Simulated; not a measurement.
All numbers below come from DFT PBE, scalar-relativistic, plane waves, PAW. Settings: cutoff 420 eV, Γ-centred meshes spaced at most about 0.3 Å⁻¹, and about 0.25 Å⁻¹ or finer for metals (2π included), Gaussian smearing. No spin polarisation.

Temperature and zero-point effects are left out.

Problem. Order these relaxed structures of Ba₂HgW₂ by energy, lowest first, with the energy over the lowest of them.
A.

```xyz
5
Lattice="1.8708 -7.4286 0.0000 1.8708 7.4286 0.0000 0.0000 0.0000 5.4207" Properties=species:S:1:pos:R:3 pbc="T T T"
Ba    1.8708    1.9816    2.7103
Ba    1.8708   -1.9816    2.7103
Hg    0.0000    0.0000    0.0000
W     1.8708    4.5184    0.0000
W     1.8708   -4.5184    0.0000
```

B.

```xyz
5
Lattice="4.3042 0.0000 0.0000 -2.1521 3.7276 0.0000 0.0000 0.0000 10.5142" Properties=species:S:1:pos:R:3 pbc="T T T"
Ba    0.0000    2.4851    2.6800
Ba    0.0000    2.4851    7.8343
Hg    0.0000    0.0000    0.0000
W     0.0000    0.0000    5.2571
W     2.1521    1.2425    5.2571
```

C.

```xyz
5
Lattice="-1.7381 1.7381 11.5345 1.7381 -1.7381 11.5345 1.7381 1.7381 -11.5345" Properties=species:S:1:pos:R:3 pbc="T T T"
Ba    0.0000    0.0000    8.9055
Ba    0.0000    0.0000   14.1635
Hg    0.0000    0.0000    0.0000
W     0.0000    0.0000    5.2920
W     0.0000    0.0000   17.7770
```

Solution. C (0 meV/atom), B (69 meV/atom), A (203 meV/atom). Forms: C I4/mmm; B P-6m2; A Cmmm. Counting all near atoms (those within 1.25 times the shortest distance at each site; a plus sign parts nearer from farther groups): C has Ba 13, Hg 12, W 4; B has Ba 9+6, Hg 6+6, W 3; A has Ba 15, Hg 2, W 2+1. All come from invented guesses. Even the lowest of the cells shown lies +0.44 eV/atom against the elements.

These runs have no spin–orbit coupling, which can matter for Hg and W. Cells relaxed within their symmetry can be saddle points. Some types were kept out of the candidates beforehand, so the set may lack a known form.
